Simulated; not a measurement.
The calculation used DFT PBE, scalar-relativistic, plane waves, PAW. Cutoff 420 eV, Γ-centred 12×12×14 mesh (4-atom cell), Gaussian smearing of 0.10 eV, no spin polarisation.

Formation energies are uncorrected and refer to the elements' standard structures at the same level.

Question: Propose a candidate for a hexagonal metal with formula BaPb3, with a formation energy near −0.28 eV/atom and about 35 Å³ per atom, in a cell of 4 atoms.

Answer: BaPb3, space group P6/mmm (No. 191). Around Ba lie 2 Ba at 3.61 Å and 12 Pb at 3.80 Å; around Pb lie 4 Pb at 3.34 Å, 2 Pb at 3.61 Å and 4 Ba at 3.80 Å.

```
Ba Pb
1.0
     6.68359    0.00000    0.00000
    -3.34180    5.78816    0.00000
     0.00000    0.00000    3.60868
Ba Pb
1 3
Direct
  0.00000 0.00000 0.00000
  0.50000 0.00000 0.50000
  0.50000 0.50000 0.50000
  0.00000 0.50000 0.50000
```

The volume per atom is 34.90 Å³, the density is 9.03 g/cm³ and the energy over the elements is −0.28 eV/atom. The gap on the 12×12×14 mesh of the 4-atom cell is 0 eV (a metal).

It was reached by relaxing an invented guess, and it needn't be the stable form of this composition. Other answers may fit too; this one was computed.

These runs have no spin–orbit coupling, which can matter for Pb. Symmetry constrained the relaxation, so the result can be a saddle point.

Wall-clock times, where recorded: PBE single point (8 atoms), 9.6 s; PBE cell relaxation (2 runs, 4 to 8 atoms), 94 s to 2.5 min each. They ran on one thread of Intel Xeon Platinum 8488C (Sapphire Rapids). Each time covers all that its run computed. The hosts were shared with other jobs. The program was a development build.
